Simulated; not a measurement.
Level of theory: DFT PBE, scalar-relativistic, plane waves, PAW. All cells share a 420 eV cutoff and Γ-centred k meshes spaced at most about 0.3 Å⁻¹ (about 0.25 or finer for metals, 2π included). No spin polarisation.

Each guess is relaxed in cell and atoms at zero pressure, on a coarse mesh first where it starts far from rest and then on a converged one. The steps can't lower the symmetry of the start, but it can rise. Energies are static (0 K, no zero-point motion).

Two unrelaxed guesses for NbAl2B3:

Guess 1.

```yaml
crystal:
  lattice:
    - [3.67711, 0.00000, 0.00000]
    - [-1.83855, 3.18447, 0.00000]
    - [0.00000, 0.00000, 6.10341]
  atoms:
    - { symbol: Al, position: [0.33333, 0.66667, 0.50000] }
    - { symbol: Al, position: [0.66667, 0.33333, 0.50000] }
    - { symbol: Nb, position: [0.00000, 0.00000, 0.50000] }
    - { symbol: B, position: [0.33333, 0.66667, 0.00000] }
    - { symbol: B, position: [0.66667, 0.33333, 0.00000] }
    - { symbol: B, position: [0.00000, 0.00000, 0.00000] }
```

Guess 2.

```yaml
crystal:
  lattice:
    - [2.30403, -3.86056, 0.00000]
    - [2.30403, 3.86056, 0.00000]
    - [0.00000, 0.00000, 3.61844]
  atoms:
    - { symbol: Al, position: [0.00000, 0.50000, 0.50000] }
    - { symbol: Al, position: [0.50000, 0.00000, 0.50000] }
    - { symbol: Nb, position: [0.50000, 0.50000, 0.00000] }
    - { symbol: B, position: [0.16013, 0.83987, 0.00000] }
    - { symbol: B, position: [0.83987, 0.16013, 0.00000] }
    - { symbol: B, position: [0.00000, 0.00000, 0.50000] }
```

Question: Where do they end, and which end is lower?

Answer: Guess 2 ends lower, by 1.35 eV/atom. Guess 1: P6/mmm at 11.9 Å³/atom → P6/mmm at 14.6 Å³/atom; Guess 2: Cmmm at 10.7 Å³/atom → Cmmm at 10.9 Å³/atom. Counting B atoms around Al and Nb (those within 1.25 times the shortest such distance or 1.15 times the sum of covalent radii; a plus sign parts nearer from farther groups), the end of guess 1 has Nb 2, Al 2 and the end of guess 2 has Nb 4+4, Al 6. The end of guess 2 holds B–B chains (shortest 1.73 Å); in the end of guess 1 the shortest B–B distance is 2.76 Å. End of guess 1. Conventional cell: a = 4.781 Å, c = 4.418 Å. Around Al lie 2 B at 2.21 Å, 3 Al at 2.76 Å and 3 Nb at 2.76 Å; Nb has 2 B at 2.21 Å and 6 Al at 2.76 Å; B on a site of symmetry -6m2 is surrounded by 2 Al at 2.21 Å and 6 B at 2.76 Å; 1 more site not described. End of guess 2. Conventional cell: a = 4.908 Å, b = 8.946 Å, c = 2.968 Å. Al has 4 B at 2.35 Å, 2 Al at 2.45 Å, 2 B at 2.55 Å, 4 Nb at 2.95 Å and 2 Al at 2.97 Å; Nb is surrounded by 4 B at 2.61 Å, 4 B at 2.87 Å, 8 Al at 2.95 Å and 2 Nb at 2.97 Å; B on a site of symmetry m2m is surrounded by 3 B at 1.73–1.78 Å, 4 Al at 2.35 Å and 2 Nb at 2.61 Å; 1 more site not described.

Ends held by symmetry can be saddle points. Even the lowest of the cells shown lies +0.13 eV/atom against the elements. Some structure types and database cells were kept out of the candidates from the start, so a known form may be missing.
